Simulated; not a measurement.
An input:

```yaml
crystal:
  lattice:
    - [2.8516113153, 0.0, 0.0]
    - [-1.4258056576, 2.4695678408, 0.0]
    - [0.0, 0.0, 9.6476389877]
  atoms:
    - { symbol: As, position: [0.0, 1.0, 1.0] }
    - { symbol: As, position: [0.0, 1.0, 0.5] }
    - { symbol: As, position: [0.3333333333, 0.6666666667, 0.25] }
    - { symbol: As, position: [0.6666666667, 0.3333333333, 0.75] }
hamiltonian:
  xc: pbe
  pseudopotentials:
    kind: paw
    paw:
      As: "pseudopotentials/As.paw"
basis:
  ecutwfc: 420
  fft_grid_basis: typed
kpoints:
  mp_grid: { grid: [14, 14, 4], shift: [0, 0, 0] }
magnetization:
  spin_polarized: false
scf:
  occupations: { method: fermi_dirac, width: 0.1 }
  lower_state_search: "off"
output:
  stress: true
```

Output

```
Engine: dft, x86_64-unknown-linux-gnu
Pseudopotentials: kind: paw
Pseudopotential: As, paw, valence charge 15, recommended cutoff 420 eV (normal) 
Functional definition: PBE
  parameter kappa = 0.804
  parameter beta = 0.06672455060314922
  exchange = pbe_x(kappa = kappa, mu = beta*pi^2/3)
  correlation = pbe_c(beta = beta)
Crystal: 4 atoms, lattice volume = 67.941 Å³
Basis set: ecut = 420 eV, 1329 PW (Γ)
Bands: 35, of which v1, the nominal top of the filled ones, is band 30 counted from 1 (29 counted from 0)
Symmetry: 24 space group operations
Space group: P63/mmc (ITA 194), of the structure as read, at distance tolerance 4.1e-5 Å
k-points: 72 of 784
Non-local potential: As, projectors of the file, l = 0: 2, l = 1: 2, l = 2: 3, l = 3: 1
PAW form: soft (Blöchl's): semilocal exchange-correlation on the pseudo side does not see the compensation charge
PAW one-centre angular grid: As, 590 points (default); XC on 64 Gauss nodes
Initial density: superposition of atomic densities (neutral atoms: chi_scale 0, normalization atom), corrected by the library's trained network
Initial wavefunctions: pseudopotential atomic-orbital guess
Functional: x = pbe(κ = 0.804, μ = 0.2195149727645171), c = pbe(β = 0.06672455060314922)
SCF iter   1: F=—  HF=-19422.183376 eV  |F-HF|=—  |Δ(HF+E_count)|=         —  Δρ=2.09e-3  dr2=1.81e-3  ethr=1.77e-3  ⟨swp⟩=5.3  Hψ=9009  notcnv=0
SCF iter   2: F=—  HF=-19422.183548 eV  |F-HF|=—  |Δ(HF+E_count)|=   1.72e-4  Δρ=1.25e-3  dr2=6.92e-4  ethr=3.02e-6  ⟨swp⟩=2.0  Hψ=4618  notcnv=0
SCF iter   3: F=—  HF=-19422.183971 eV  |F-HF|=—  |Δ(HF+E_count)|=   4.23e-4  Δρ=4.24e-4  dr2=1.06e-4  ethr=1.15e-6  ⟨swp⟩=2.0  Hψ=4619  notcnv=0
SCF iter   4: F=—  HF=-19422.183948 eV  |F-HF|=—  |Δ(HF+E_count)|=   2.33e-5  Δρ=1.16e-4  dr2=5.67e-6  ethr=1.76e-7  ⟨swp⟩=2.0  Hψ=4639  notcnv=0
SCF iter   5: F=—  HF=-19422.183947 eV  |F-HF|=—  |Δ(HF+E_count)|=   7.05e-7  Δρ=3.23e-5  dr2=5.62e-7  ethr=9.44e-9  ⟨swp⟩=2.0  Hψ=4657  notcnv=0
SCF iter   6: F=—  HF=-19422.183945 eV  |F-HF|=—  |Δ(HF+E_count)|=   1.54e-6  Δρ=1.37e-5  dr2=8.78e-8  ethr=1.67e-10  ⟨swp⟩=4.0  Hψ=9301  notcnv=0
SCF iter   7: F=-19422.183945 eV  HF=-19422.183945 eV  |F-HF|=4.49e-8  |Δ(HF+E_count)|=   1.84e-7  Δρ=4.82e-6  dr2=9.12e-9  ethr=1.46e-10  ⟨swp⟩=4.0  Hψ=8609  notcnv=0
SCF 1 converged in 7 iterations: F = -19422.183945 eV  dr2 = 9.12e-9
SCF converged after 7 iterations
Free energy (F): -19422.183945 eV
Harris-Foulkes:  -19422.183945 eV  (|F-HF|=4.49e-8)
Internal energy: -19422.125451 eV  (E = F + TS)
E sigma→0 (E₀):  -19422.154698 eV
Entropy (-TS):   -0.058494 eV (-14.623 meV/atom)
Fermi energy:    14.694480 eV
--- Per-component energies (eV) ---
  E_band       = -706.602192
  E_kinetic    = 416.160837
  E_local      = -5383.387768  (includes V_loc(G=0)·N_el)
  E_nonlocal   = -2683.812532
  E_hartree    = 3165.629679
  E_xc         = -321.206761
  E_vxc        = -322.558535  (∫ρ·V_xc dr)
  E_paw        = -7336.097034  (= ΣΔE_a)
  E_vpaw       = 935.726429  (= ΣTr[D̂ρ^β])
  E_aug_tail   = 0.000041  (compensation charges beyond the density's cutoff)
  E_ewald      = -7279.411912
  E_smearing   = -0.058494  (= −TS)
  E_closure    = 0.000000  (closes the sum)
  Σ components = -19422.183945   (vs F -19422.183945, Δ=0.00e0)
--- Stress (GPa, compression-positive) ---
       13.271760      -0.000000       0.000000
       -0.000000      13.271760       0.000000
        0.000000       0.000000      13.627950
  P = ⅓ Tr σ = 13.3905 GPa (133.905 kbar)
```

Launched by

```sh
dft run input.yaml --threads 1 --pin off --max-ram 3584MiB --backend cpu --events-out ev --progress --plain --runs-dir out
```

On 1 thread of Intel(R) Xeon(R) Platinum 8259CL CPU @ 2.50GHz (Skylake/Cascade Lake) (shared host) this took about 14 s of wall time and 12 s of CPU time.
